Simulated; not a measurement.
# Collinear states of NiCl2

The calculation used DFT PBE+U, scalar-relativistic, plane waves, PAW.

```xyz
6
Lattice="5.7219 0.0000 0.0000 0.0000 5.7219 0.0000 0.0000 0.0000 3.5890" Properties=species:S:1:pos:R:3 pbc="T T T"
Ni    0.0000    0.0000    0.0000
Ni    2.8609    2.8609    1.7945
Cl    1.7497    1.7497    0.0000
Cl    3.9722    3.9722    0.0000
Cl    4.6106    1.1113    1.7945
Cl    1.1113    4.6106    1.7945
```

* plane-wave cutoff: 420 eV
* Γ-centred k-mesh: 6×6×10
* occupation rule: Gaussian smearing, 0.05 eV
* U_eff on Löwdin-orthogonalised atomic d orbitals: Ni 5 eV
* list of starting moments (μB, in atom order): 2 2 0 0 0 0
* check for lower electronic states after the SCF: on

All runs keep this geometry, which isn't relaxed for the lowest state (largest force there 0.079 eV/Å, pressure 2.0 GPa) and needn't be a stable compound; relaxing each order can shift differences of a few meV. Signs run over the atoms with starting moments. Site moments are spin moments in atom-centred spheres that scale with the neighbour distance. The states are those that the runs reached from these starts; a lower one can exist.

Order the starts by the energy of the state that they reach, lowest first.
A. ferromagnetic
B. antiferromagnetic in the cell, signs +-

B (0.00 meV/atom), A (18.5 meV/atom).

| start | ends | energy above lowest (meV/atom) | site moments (μB) | gap on mesh (eV) | P (GPa) |
| --- | --- | --- | --- | --- | --- |
| ferromagnetic | ferromagnetic | 18.5 | Ni +1.68 (×2), Cl +0.12 (×4) | 1.90 | 2.5 |
| antiferromagnetic in the cell, signs +- | antiferromagnetic | 0.00 | Ni +1.63, Ni -1.63 | 2.13 | 2.0 |

Cost: 2 runs of about 6.5 core-minutes in all, on Arm Neoverse V1 (shared hosts).